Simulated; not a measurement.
# C chain started as a dimerised line: period, moment and channels by functional, part 3 of 4

Wanted: the relaxed geometry and the open channels of the C chain started as a dimerised line, by several methods.

DFT PBE, plane waves, PAW; relaxation of a chain's period (the session's first sound run).

So far, conductance of the lead as this run defines it (G₀): step 3 (bands of the perfect wire, level PBE, functional PBE) 7.1e-4; step 5 (RPBE) 4.9e-4.

## Step 6: Relaxing the period

This step: DFT PBEsol, plane waves, PAW; relaxation of a chain's period.

The relaxation is repeated under another functional. PBEsol weakens PBE's gradient terms and usually lands between LDA and PBE.

The input, input.yaml:

```yaml
crystal:
  lattice:
    - [7.5, 0.0, 0.0]
    - [0.0, 7.5, 0.0]
    - [0.0, 0.0, 2.888]
  atoms:
    - { symbol: C, position: [0.5, 0.5, 0.0], spin: 0.3 }
    - { symbol: C, position: [0.5, 0.5, 0.45], spin: 0.3 }
magnetization:
  spin_polarized: true
kpoints:
  mp_grid: { grid: [1, 1, 28] }
scf:
  occupations: { method: fermi_dirac, width: 0.05 }
hamiltonian:
  xc: pbesol
relax:
  cell: { fix: [a, b, alpha, beta, gamma] }
  max_steps: 60
```

On the command line:

```
$ dft run input.yaml --threads 4 --pin off --max-ram 8192MiB --backend cpu --events-out ev --progress --plain --runs-dir out
```

Numbers of over 12 decimals in the logs are rounded to 6 here.

The log of the run:

```text
[...]
Crystal: 2 atoms, lattice volume = 162.450 Å³
Basis set: ecut = 420 eV, 3185 PW (Γ), exchange–correlation on 108×108×40 points (8 copies of the dense FFT grid, shifted against one another)
Bands: 9, of which v1, the nominal top of the filled ones, is band 4 counted from 1 (3 counted from 0)
Symmetry: 16 space group operations
[...]
0.000000       0.012048       0.000000
        0.000000       0.000000      -0.000134
  P = ⅓ Tr σ = 0.0080 GPa (0.080 kbar)
--- Relaxed structure (11 steps of the walk, 9 accepted, 2 SCFs on fresh bases) ---
[...]
cell:  # Å, volume = 144.2319 Å³
    - [7.5, 0.0, 0.0]
    - [0.0, 7.5, 0.0]
    - [0.0, 0.0, 2.564123]
  atoms:
    - { symbol: C, position: [0.5, 0.5, -0.020474] }
    - { symbol: C, position: [0.5, 0.5, 0.470474] }
[key lines of the parts left out:]
SCF converged after 3 iterations
Magnetization: -0.0000 μB (4.0000 up, 4.0000 down)
Free energy (F): -491.174196 eV
Fermi energy:    -3.829532 eV
```

It took 9.8 s on 4 threads of Arm Neoverse V2, shared host; peak memory 0.37 GiB; 36 s of CPU time.

The steps of the relaxation:

```
step  energy less that of the first step (eV)  largest force component (eV/Å)  pressure (GPa)  volume (Å³)
   1                                   0.0000                          0.6068           -6.26       162.45
   2                                  -0.8203                          2.3232           -4.07       154.53
   3                                  -1.3583                          0.0812           -1.38       146.64
   4                                  -1.2611                          0.0755            3.25       139.72
   5                                  -1.3909                          0.0565           -0.15       144.54
   6                                  -1.3886                          0.3730           -0.03       144.27
   7                                  -1.3914                          0.0263           -0.06       144.38
   8                                  -1.3915                          0.0267            0.04       144.24
   9                                  -1.3915                          0.0014            0.02       144.26
 10*                                  -1.3886                          0.0009           -0.01       144.26
  11                                  -1.3886                          0.0010            0.01       144.23
  12                                  -1.3886                          0.0000            0.01       144.23
 13*                                  -1.3886                          0.0000            0.01       144.23
```

Relaxation steps marked * repeat the geometry before them on a plane-wave basis chosen anew for their cell, so energy and pressure can jump there. Relaxation steps 4, 6 were tried and not accepted.

The run keeps the 16 symmetry operations that it works with, so distortions that break them were not tested.

```
cell as run  before  after   change
      c (Å)   2.888  2.564  -11.2 %
```

The atoms that moved most (Å, along periodic axes as changes of fractional coordinates times the final cell, across vacuum about the mean position):

```
atom     dx     dy      dz  length
  C1  0.000  0.000  -0.052   0.052
  C2  0.000  0.000   0.052   0.052
```

Final coordinates:

```cif
data_structure
_symmetry_space_group_name_H-M 'P 1'
_symmetry_Int_Tables_number 1
_cell_length_a 7.5000
_cell_length_b 7.5000
_cell_length_c 2.5641
_cell_angle_alpha 90.000
_cell_angle_beta 90.000
_cell_angle_gamma 90.000
_cell_volume 144.23
loop_
_atom_site_label
_atom_site_type_symbol
_atom_site_fract_x
_atom_site_fract_y
_atom_site_fract_z
_atom_site_occupancy
C1 C 0.50000 0.50000 0.97953 1
C2 C 0.50000 0.50000 0.47047 1
```

The cell's length comes to 2.564 Å, -0.1 % against the first run, with no moment.

The cell shrank by 11.2 % in its periodic edges. First to last step the energy falls by 1.389 eV, across changes of basis; the largest move, 0.05 Å, is that of C1 and 1 other atom alike.

## Step 7: The perfect wire, level PBEsol, functional PBEsol

This step: DFT PBEsol, plane waves, PAW; channels and complex bands of a perfect chain.

The channels are counted again under PBEsol, at the period that it gave.

The input, input.yaml:

```yaml
crystal:
  lattice:
    - [7.5, 0.0, 0.0]
    - [0.0, 7.5, 0.0]
    - [0.0, 0.0, 2.564123401]
  atoms:
    - { symbol: C, position: [0.5, 0.5, 0.979526429] }
    - { symbol: C, position: [0.5, 0.5, 0.470473571] }
kpoints:
  mp_grid: { grid: [1, 1, 32] }
  band_path: { path: ["Γ", Z], npoints: 60 }
scf:
  occupations: { method: fermi_dirac, width: 0.05 }
hamiltonian:
  xc: pbesol
output:
  transmission:
    e_range: [-2, 2]
    de: 0.035
    kmesh: [1, 1]
    reduced_basis: true
    leads: [[0, 0]]
  dos: { projected: true, e_range: [-6, 4] }
```

The log of the run:

```text
[...]
Crystal: 2 atoms, lattice volume = 144.232 Å³
Basis set: ecut = 420 eV, 2849 PW (Γ)
Bands: 8, of which v1, the nominal top of the filled ones, is band 4 counted from 1 (3 counted from 0)
Symmetry: 16 space group operations
[...]
k-points: 17 of 32
[...]
--- Band table (eV; the first three rows and the last of 17) ---
[...]
--- Transmission ---
  basis      : 497 plane waves across, 4 finite elements along
  points     : 1, standing for a mesh of 1 x 1
[...]
crystal 0  : C2, at the sites [0, 0], period 2.5641 Å: whole cells are its period
[...]
filled         : 0.9 meV over the level at which it is neutral
    channels       : 0.000000e0 a spin
[...]
slowest decay  : 0.0243 /Å at (0.0000, 0.0000)
[key lines of the parts left out:]
SCF converged after 6 iterations
Free energy (F): -491.175648 eV
Fermi energy:    -3.829785 eV
```

The job ended after 15 s (4 threads; peak memory 0.44 GiB; 53 s of CPU time).

The open channels of the lead, one spin by energy, zero at the Fermi level:

energy (eV), open channels of the lead, one spin and a bar:
```
    -2.00       2.00 ##############################
    -1.90       2.00 ##############################
    -1.79       2.00 ##############################
    -1.69       2.00 ##############################
    -1.58       2.00 ##############################
    -1.48       2.00 ##############################
    -1.37       2.00 ##############################
    -1.23       2.00 ##############################
    -1.12       2.00 ##############################
    -1.02       2.00 ##############################
    -0.92       2.00 ##############################
    -0.81       2.00 ##############################
    -0.70       2.00 ##############################
    -0.60       2.00 ##############################
    -0.49       2.00 ##############################
    -0.39       2.00 ##############################
    -0.28       2.00 ##############################
    -0.18       0.00 
    -0.07       0.00 
    -0.01       0.00 
     0.07       0.00 
     0.17       0.00 
     0.28       2.00 ##############################
     0.38       2.00 ##############################
     0.48       2.00 ##############################
     0.59       2.00 ##############################
     0.69       2.00 ##############################
     0.80       2.00 ##############################
     0.91       2.00 ##############################
     1.01       2.00 ##############################
     1.11       2.00 ##############################
     1.22       2.00 ##############################
     1.36       2.00 ##############################
     1.47       2.00 ##############################
     1.57       2.00 ##############################
     1.68       2.00 ##############################
     1.78       2.00 ##############################
     1.89       2.00 ##############################
     1.99       2.00 ##############################
```

At the computed energy nearest the Fermi level there are 0 channels a spin, and the thermal average gives 0.00136 G₀; the gap is 0.41 eV.

For the conductance of the lead as this run defines it, step 3 gave 7.1e-4 G₀; this run, with PBEsol, gives 0.00136 G₀ (+93 %).

## Step 8: Relaxation of atoms and period

This step: DFT LDA, plane waves, PAW; relaxation of a chain's period.

The relaxation is repeated under another functional. LDA has no gradient terms and tends to overbind, so it marks the short end of the likely bond lengths.

The input, input.yaml:

```yaml
crystal:
  lattice:
    - [7.5, 0.0, 0.0]
    - [0.0, 7.5, 0.0]
    - [0.0, 0.0, 2.888]
  atoms:
    - { symbol: C, position: [0.5, 0.5, 0.0], spin: 0.3 }
    - { symbol: C, position: [0.5, 0.5, 0.45], spin: 0.3 }
magnetization:
  spin_polarized: true
kpoints:
  mp_grid: { grid: [1, 1, 28] }
scf:
  occupations: { method: fermi_dirac, width: 0.05 }
hamiltonian:
  xc: lda
relax:
  cell: { fix: [a, b, alpha, beta, gamma] }
  max_steps: 60
```

The log of the run:

```text
[...]
Crystal: 2 atoms, lattice volume = 162.450 Å³
Basis set: ecut = 420 eV, 3185 PW (Γ)
Bands: 9, of which v1, the nominal top of the filled ones, is band 4 counted from 1 (3 counted from 0)
Symmetry: 16 space group operations
[...]
k-points: 15 of 28
[...]
Starting moments: Σ|m| = 0.6 μB on 2 of 2 sites
[...]
0.000000       0.009522       0.000000
        0.000000       0.000000      -0.000219
  P = ⅓ Tr σ = 0.0063 GPa (0.063 kbar)
--- Relaxed structure (12 steps of the walk, 10 accepted, 2 SCFs on fresh bases) ---
[...]
cell:  # Å, volume = 143.5592 Å³
    - [7.5, 0.0, 0.0]
    - [0.0, 7.5, 0.0]
    - [0.0, 0.0, 2.552163]
  atoms:
    - { symbol: C, position: [0.5, 0.5, -0.020638] }
    - { symbol: C, position: [0.5, 0.5, 0.470638] }
[key lines of the parts left out:]
SCF converged after 3 iterations
Magnetization: -0.0000 μB (4.0000 up, 4.0000 down)
Free energy (F): -483.552989 eV
Fermi energy:    -4.003260 eV
```

Wall time 9.3 s (4 threads); peak memory 0.35 GiB.

The steps of the relaxation:

```
step  energy less that of the first step (eV)  largest force component (eV/Å)  pressure (GPa)  volume (Å³)
   1                                   0.0000                          0.4397           -6.57       162.45
   2                                  -0.8606                          2.2468           -4.40       154.55
   3                                  -1.4507                          0.1942           -1.78       146.67
   4                                  -1.3520                          0.6736            3.62       138.74
   5                                  -1.5057                          0.0888           -0.21       143.97
   6                                  -1.5022                          0.1917           -0.06       143.64
   7                                  -1.5063                          0.1745           -0.09       143.74
   8                                  -1.5068                          0.0318            0.13       143.43
   9                                  -1.5068                          0.0252            0.00       143.62
  10                                  -1.5068                          0.0010            0.02       143.59
 11*                                  -1.5030                          0.0006           -0.02       143.59
  12                                  -1.5030                          0.0009            0.01       143.56
  13                                  -1.5030                          0.0000            0.01       143.56
 14*                                  -1.5030                          0.0000            0.01       143.56
```

Relaxation steps marked * repeat the geometry before them on a plane-wave basis chosen anew for their cell, so energy and pressure can jump there. Relaxation steps 4, 6 were tried and not accepted.

The run keeps the 16 symmetry operations that it works with, so distortions that break them were not tested.

```
cell as run  before  after   change
      c (Å)   2.888  2.552  -11.6 %
```

The atoms that moved most (Å, along periodic axes as changes of fractional coordinates times the final cell, across vacuum about the mean position):

```
atom     dx     dy      dz  length
  C1  0.000  0.000  -0.053   0.053
  C2  0.000  0.000   0.053   0.053
```

The relaxed structure:

```xyz
2
Lattice="7.5000 0.0000 0.0000 0.0000 7.5000 0.0000 0.0000 0.0000 2.5522" Properties=species:S:1:pos:R:3
C     3.7500    3.7500   -0.0527
C     3.7500    3.7500    1.2011
```

The cell's length comes to 2.552 Å, -0.6 % against the first run, with no moment.

The cell shrank by 11.6 % in its periodic edges. From the first step to the last the energy fell by 1.503 eV, across changes of basis, and the largest move was 0.05 Å (C1 and 1 other atom alike).

## Step 9: The wire at its relaxed period, level LDA, functional LDA

This step: DFT LDA, plane waves, PAW; channels and complex bands of a perfect chain.

The channels are counted again under LDA, at the period that it gave.

The input, input.yaml:

```yaml
crystal:
  lattice:
    - [7.5, 0.0, 0.0]
    - [0.0, 7.5, 0.0]
    - [0.0, 0.0, 2.5521634746]
  atoms:
    - { symbol: C, position: [0.5, 0.5, 0.979362404] }
    - { symbol: C, position: [0.5, 0.5, 0.470637596] }
kpoints:
  mp_grid: { grid: [1, 1, 32] }
  band_path: { path: ["Γ", Z], npoints: 60 }
scf:
  occupations: { method: fermi_dirac, width: 0.05 }
hamiltonian:
  xc: lda
output:
  transmission:
    e_range: [-2, 2]
    de: 0.035
    kmesh: [1, 1]
    reduced_basis: true
    leads: [[0, 0]]
  dos: { projected: true, e_range: [-6, 4] }
```

The log of the run:

```text
[...]
Crystal: 2 atoms, lattice volume = 143.559 Å³
Basis set: ecut = 420 eV, 2817 PW (Γ)
Bands: 8, of which v1, the nominal top of the filled ones, is band 4 counted from 1 (3 counted from 0)
Symmetry: 16 space group operations
[...]
k-points: 17 of 32
[...]
--- Band table (eV; the first three rows and the last of 17) ---
[...]
--- Transmission ---
  basis      : 497 plane waves across, 4 finite elements along
  points     : 1, standing for a mesh of 1 x 1
[...]
crystal 0  : C2, at the sites [0, 0], period 2.5522 Å: whole cells are its period
[...]
filled         : 1.1 meV over the level at which it is neutral
    channels       : 0.000000e0 a spin
[...]
slowest decay  : 0.0231 /Å at (0.0000, 0.0000)
[key lines of the parts left out:]
SCF converged after 6 iterations
Free energy (F): -483.554529 eV
Fermi energy:    -4.003586 eV
```

Run time: 15 s. Hardware: 4 threads; peak memory 0.42 GiB; 52 s of CPU time.

The open channels of the lead, one spin by energy, zero at the Fermi level:

```
energy (eV)  open channels of the lead, one spin
      -2.00                                    2
      -1.90                                    2
      -1.79                                    2
      -1.69                                    2
      -1.58                                    2
      -1.48                                    2
      -1.37                                    2
      -1.23                                    2
      -1.12                                    2
      -1.02                                    2
      -0.92                                    2
      -0.81                                    2
      -0.70                                    2
      -0.60                                    2
      -0.49                                    2
      -0.39                                    2
      -0.28                                    2
      -0.18                                    0
      -0.07                                    0
      -0.01                                    0
       0.07                                    0
       0.17                                    0
       0.28                                    2
       0.38                                    2
       0.48                                    2
       0.59                                    2
       0.69                                    2
       0.80                                    2
       0.91                                    2
       1.01                                    2
       1.11                                    2
       1.22                                    2
       1.36                                    2
       1.47                                    2
       1.57                                    2
       1.68                                    2
       1.78                                    2
       1.89                                    2
       1.99                                    2
```

At the computed energy nearest the Fermi level there are 0 channels a spin, and the thermal average gives 0.00193 G₀; the gap is 0.39 eV.

For the conductance of the lead as this run defines it, step 3 gave 7.1e-4 G₀; this run, with LDA and another cell, gives 0.00193 G₀ (+173 %).

## Step 10: Comparing the runs

Times are for 4 threads of Arm Neoverse V2, shared host. Results by setting:

```
no.   level  conductance of the lead as this run defines it (G₀)  time  memory (GiB)
  1     PBE                                              7.06e-4  16 s          0.44
  2    RPBE                                              4.88e-4  15 s          0.43
  3  PBEsol                                             0.001360  15 s          0.44
  4     LDA                                             0.001930  15 s          0.42
```

The runs together. The open channels of the lead by energy, zero at the Fermi level:

```
energy (eV)  PBE = RPBE  PBEsol  LDA
     -2.000           2       2    2
     -1.895           2       2    2
     -1.790           2       2    2
     -1.685           2       2    2
     -1.615           2       2    2
     -1.510           2       2    2
     -1.405           2       2    2
     -1.300           2       2    2
     -1.195           2       2    2
     -1.090           2       2    2
     -0.985           2       2    2
     -0.915           2       2    2
     -0.810           2       2    2
     -0.705           2       2    2
     -0.600           2       2    2
     -0.495           2       2    2
     -0.390           2       2    2
     -0.285           2       2    2
     -0.215           0       2    2
     -0.110           0       0    0
     -0.005           0       0    0
      0.100           0       0    0
      0.205           0       0    2
      0.310           2       2    2
      0.415           2       2    2
      0.485           2       2    2
      0.590           2       2    2
      0.695           2       2    2
      0.800           2       2    2
      0.905           2       2    2
      1.010           2       2    2
      1.115           2       2    2
      1.185           2       2    2
      1.290           2       2    2
      1.395           2       2    2
      1.500           2       2    2
      1.605           2       2    2
      1.710           2       2    2
      1.815           2       2    2
      1.885           2       2    2
```

(Part 3 of 4 ends here.)

[Logs are printed without paths, hosts, clocks, repeated set-up lines and the standing remarks that a program may print on its own settings, such as how far it seeks lower states.]

[Hosts, paths, dates, database ids (printed as entryN), source tags and the programs' standing remarks are cut or masked in the printed files.]
